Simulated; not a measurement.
The elements of this relaxed trial crystal are hidden behind letters.

```
lattice vectors (Å)
  -2.6330    2.6330    2.6330
   2.6330   -2.6330    2.6330
   2.6330    2.6330   -2.6330
fractional positions
X 0.0000 0.0000 0.0000
Z 0.5000 0.5000 0.5000
Z 0.5000 0.0000 0.0000
Z 0.0000 0.0000 0.5000
Z 0.0000 0.5000 0.0000
```

Level of theory: DFT PBE, scalar-relativistic, plane waves, PAW. The final run on the 5-atom cell used 420 eV, a Γ-centred 10×10×10 mesh, 0.10 eV smearing and collinear spin.

* Space group: Im-3m (No. 229)
* Conventional cell: a = 5.266 Å
* Volume per atom: 14.60 Å³
* Density: 3.75 g/cm³
* Energy over the elements: −3.14 eV/atom
* Gap on the 10×10×10 mesh of the 5-atom cell: 0 eV (a metal)
* Net moment per atom: 0.20 μB

Energies are uncorrected and count from the elements' standard states at the same level.

**Question.** X is a d-block element of period 5 and Z is a p-block element of period 2. Which elements are they?

**Answer.** X = Y, Z = F, so the formula is YF4. Density times volume gives a mean mass of 3.75 × 14.60/1.6605 = 33.0 u per atom, and this set has 33.0 u. Y has 8 F at 2.28 Å; F has 2 Y at 2.28 Å and 6 F at 2.63 Å. Other sets within the hints have nearly the same mass, so mass alone doesn't settle it; this one was computed.

Another magnetic order may lie lower. Symmetry constrained the relaxation, so the result can be a saddle point.

Wall-clock times with 5 atoms in the input, where recorded: PBE single point (3 runs), 0.73 to 1.9 s each; PBE cell relaxation (3 runs), 1.1 to 8.4 s each. They ran on one thread of AMD EPYC 9R45 (Zen 5). Launch command: `dft run input.yaml --threads 1 --pin off --max-ram 2560MiB --backend cpu --events-out ev --progress --plain --runs-dir out`. This isn't a like-for-like benchmark. The hosts were shared, and the program was a development build.
